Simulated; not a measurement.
The calculation used DFT PBE, scalar-relativistic, plane waves, PAW. Settings: cutoff 420 eV, Γ-centred meshes spaced at most about 0.3 Å⁻¹, and about 0.25 Å⁻¹ or finer for metals (2π included), Gaussian smearing. No spin polarisation.

Each guess is relaxed in cell and atoms at zero pressure, on a coarse mesh first where it starts far from rest and then on a converged one. The steps can't lower the symmetry of the start, but it can rise. Energies are static (0 K, no zero-point motion).

Two unrelaxed guesses for Sn₂GeSe₂:

A.

```
Sn Ge Se
1.0
     4.73344    0.00000    0.00000
    -2.36672    4.09928    0.00000
     0.00000    0.00000    7.78770
Sn Ge Se
2 1 2
Direct
  0.66667 0.33333 0.36475
  0.33333 0.66667 0.63525
  0.00000 0.00000 0.00000
  0.66667 0.33333 0.74565
  0.33333 0.66667 0.25435
```

B.

```
Sn Ge Se
1.0
     4.48223    0.00000    0.00000
    -2.24111    3.88172    0.00000
     0.00000    0.00000    8.76488
Sn Ge Se
2 1 2
Direct
  0.00000 0.00000 0.70553
  0.00000 0.00000 0.29447
  0.66667 0.33333 0.00000
  0.66667 0.33333 0.50000
  0.33333 0.66667 0.00000
```

Question: Where do they end, and which end is lower?

Answer: A ends lower, by 154 meV/atom. A: P-3m1 at 30.2 Å³/atom → P-3m1 at 25.6 Å³/atom; B: P-6m2 at 30.5 Å³/atom → P-6m2 at 26.5 Å³/atom. Counting Ge or Se atoms around Sn (for each partner element, those within 1.25 times its shortest distance or 1.15 times the sum of covalent radii, where it is the nearest in units of that sum or under 1.3; the shortest distance is added where it is long for a bond), the end of A has Sn 3 and the end of B has Sn 9 from 3.2 Å. End of A. Conventional cell: a = 3.908 Å, c = 9.677 Å. Sn is surrounded by 3 Se at 2.97 Å and 3 Sn at 3.32 Å; Ge is surrounded by 6 Se at 2.81 Å; Se has 3 Ge at 2.81 Å and 3 Sn at 2.97 Å. End of B. Conventional cell: a = 4.986 Å, c = 6.153 Å. Around Sn lie 2 Sn at 3.02–3.14 Å, 6 Se at 3.25–3.28 Å and 3 Ge at 3.28 Å; Ge has 3 Se at 2.88 Å, 2 Se at 3.08 Å and 6 Sn at 3.28 Å; Se on its first site has 2 Ge at 3.08 Å and 6 Sn at 3.25 Å; 1 more site not described.

Ends held by symmetry can be saddle points.
